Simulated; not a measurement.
## Sc2BSb3: competing structures

Level of theory: DFT PBE, scalar-relativistic, plane waves, PAW. All cells share a 420 eV cutoff and Γ-centred k meshes spaced at most about 0.3 Å⁻¹ (about 0.25 or finer for metals, 2π included). Spin is collinear in cells that carry moments; the others ran without spin or lost their moments.

Energies over the elements count from the elements' standard structures at the same level, with no fitted energy shifts.

These are static total energies at zero pressure. The comparison covers the computed candidates alone. The k mesh leaves some 4 meV/atom of noise in the energy of each metallic cell. These runs have no spin–orbit coupling, which can matter for Sb. The magnetic state reached may not be the lowest.

Invented guesses were relaxed alike, and ends that match in structure, energy and magnetic state were merged. ΔE counts from the first row. Coordination counts B or Sb atoms around Sc (for each partner element, those within 1.25 times its shortest distance or 1.15 times the sum of covalent radii, where it is the nearest in units of that sum or under 1.3; a plus sign parts groups by distance over the sum of covalent radii). The ends were matched against large subsets of the Crystallography Open Database and the Materials Project, so a missing match doesn't prove that a structure is unreported.

| # | reached from | type and space group | atoms | Å³/atom | coordination | ΔE (meV/atom) | gap on mesh (eV) | moments | in databases |
| --- | --- | --- | --- | --- | --- | --- | --- | --- | --- |
| 1 | Ti2CuSb3 type (P-4m2) | P-4m2 (No. 115) | 6 | 20.8 | Sc 9 | 0 | 0.00 | none | no match |
| 2 | Eu2Ge3Au type (P-6m2) | P-6m2 (No. 187) | 6 | 22.0 | Sc 9+3 | 468 | 0.00 | none | no match |
| 3 | random cell | P6/mmm (No. 191) | 6 | 26.1 | Sc 6 | 528 | 0.00 | none | no match |
| 4 | random cell | P6/mmm (No. 191) | 6 | 23.7 | Sc 5 | 570 | 0.00 | parallel, 0.4 μB | no match |
| 5 | random cell | I4/mmm (No. 139) | 6 | 27.7 | Sc 6 | 572 | 0.00 | none | no match |
| 6 | random cell | P6/mmm (No. 191) | 6 | 42.8 | Sc 2 | 1379 | 0.00 | none | no match |

The lowest: Space group P-4m2 (No. 115), tetragonal, a = 3.714 Å, c = 9.049 Å. Around Sc lie 2 B at 2.88 Å, 6 Sb at 2.88–2.98 Å, 1 Sb at 3.24 Å and 4 Sc at 3.71 Å; B is surrounded by 4 Sb at 2.63 Å and 4 Sc at 2.88 Å; around Sb on a site of symmetry 2mm lie 4 Sc at 2.98 Å, 4 Sb at 3.21 Å and 1 Sc at 3.24 Å; Sb on a site of symmetry -4m2 is surrounded by 4 B at 2.63 Å and 4 Sc at 2.88 Å. Its energy over the elements is −0.19 eV/atom. A negative formation energy is needed for stability but isn't enough: competing phases decide. An observed structure of this formula, if there is one, may be missing.

```xyz
6
Lattice="3.7140 0.0000 0.0000 0.0000 3.7140 0.0000 0.0000 0.0000 9.0489" Properties=species:S:1:pos:R:3 pbc="T T T"
Sc    1.8570    0.0000    2.2023
Sc    0.0000    1.8570    6.8465
B     0.0000    0.0000    0.0000
Sb    1.8570    0.0000    5.4431
Sb    0.0000    1.8570    3.6058
Sb    1.8570    1.8570    0.0000
```

The second: Space group P-6m2 (No. 187), hexagonal, a = 5.056 Å, c = 5.954 Å. Sc has 2 Sc at 2.95–3.01 Å, 9 Sb at 3.27–3.28 Å and 3 B at 3.27 Å; B is surrounded by 5 Sb at 2.92–2.98 Å and 6 Sc at 3.27 Å; around Sb on its first site lie 3 Sb at 2.92 Å, 2 B at 2.98 Å and 6 Sc at 3.28 Å; around Sb on its second site lie 3 B at 2.92 Å, 2 Sb at 2.98 Å and 6 Sc at 3.27 Å; 1 more site not described. Counting B or Sb atoms around Sc, the first has Sc 9 and the second has Sc 9+3. The second holds Sb–Sb bonds in all directions (shortest 2.92 Å); in the first the shortest Sb–Sb distance is 3.21 Å, near bonding range too. Cells relaxed within their symmetry can be saddle points.

```cif
data_structure
_symmetry_space_group_name_H-M 'P 1'
_symmetry_Int_Tables_number 1
_cell_length_a 5.0563
_cell_length_b 5.0563
_cell_length_c 5.9535
_cell_angle_alpha 90.000
_cell_angle_beta 90.000
_cell_angle_gamma 120.000
_cell_volume 131.81
loop_
_atom_site_label
_atom_site_type_symbol
_atom_site_fract_x
_atom_site_fract_y
_atom_site_fract_z
_atom_site_occupancy
Sc1 Sc 0.66667 0.33333 0.24742 1
Sc2 Sc 0.66667 0.33333 0.75258 1
B1 B 0.00000 0.00000 0.00000 1
Sb1 Sb 0.00000 0.00000 0.50000 1
Sb2 Sb 0.33333 0.66667 0.00000 1
Sb3 Sb 0.33333 0.66667 0.50000 1
```

Some candidate types were left out of the draw beforehand, so a known form may be missing.
